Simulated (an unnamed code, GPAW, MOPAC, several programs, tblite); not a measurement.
SnFCl (Janus 1T monolayer) from semi-empirical methods to plane-wave DFT

A free-standing Janus 1T monolayer of SnFCl, relaxed with r2SCAN in the unnamed code, was computed with several methods. In-plane lattice: a = 4.026 Å, b = 4.026 Å, γ = 120.0°; thickness between the outer nuclei 2.30 Å. Sn is surrounded by 3 F at 2.42 Å and 3 Cl at 2.84 Å; F is surrounded by 3 Sn at 2.42 Å; Cl is surrounded by 3 Sn at 2.84 Å. Computed, not measured; no magnetism was allowed, and whether the structure is a known phase isn't checked.

```
CELL_PARAMETERS angstrom
4.02586 0.00000 0.00000
-2.01293 3.48649 0.00000
0.00000 0.00000 28.83815
ATOMIC_POSITIONS crystal
Sn 0.00000 0.00000 0.32338
F 0.33333 0.66667 0.34631
Cl 0.66667 0.33333 0.26658
```
The sheet repeats along a and b alone.

Gaps and times are for a single point on this cell. Times are rough, from shared hosts (Arm Neoverse V1), and each method has its own mesh and cell size. PM6 (MOPAC), PM7 (MOPAC), GFN1-xTB (tblite), GFN2-xTB (tblite) treat a cluster of cells at its zone centre, which samples few k points: where these miss a band edge, the gap comes out too large for that reason alone. Gaps from k meshes are read at a limited set of points (mesh, symmetry points, PBE's band edges), so each method's own least gap may be somewhat smaller. xTB and the PM methods were fitted mostly to molecules, and can miss a solid's gap by electronvolts. Minimal bases can be far off for gaps. GLLB-SC's gap includes the derivative discontinuity. d marks a direct gap, i an indirect one (no mark: not told apart).

| method | kind | gap (eV) | atoms computed | processor time |
| --- | --- | --- | --- | --- |
| PM7 (MOPAC) | semi-empirical | 6.91 | 27 | – |
| PM6 (MOPAC) | semi-empirical | 6.72 | 27 | – |
| GFN1-xTB (tblite) | tight binding | 5.22 | 27 | – |
| GFN2-xTB (tblite) | tight binding | 5.20 | 27 | – |
| PBE/single zeta (GPAW) | small basis | 2.14 i | 3 | – |
| light PBE (260 eV and a coarse mesh) | light plane-wave | 2.72 i | 3 | 4.7 s |
| PBE | semilocal | 2.68 i | 3 | 21 s |
| r2SCAN | semilocal | 2.98 i | 3 | 55 s |
| GLLB-SC (GPAW) | model potential | 4.71 | 3 | – |

Against r2SCAN (2.98 eV) and with closed or daggered gaps left aside, the nearest gap at the points sampled is that of light PBE (260 eV and a coarse mesh) (-0.26 eV) and the farthest that of PM7 (MOPAC) (+3.93 eV). r2SCAN is only a yardstick of convenience: semilocal gaps usually lie below measured ones, which GLLB-SC and hybrids aim to mend.

Spin-orbit coupling is left out, which matters wherever the heavy atoms make up the band edges.
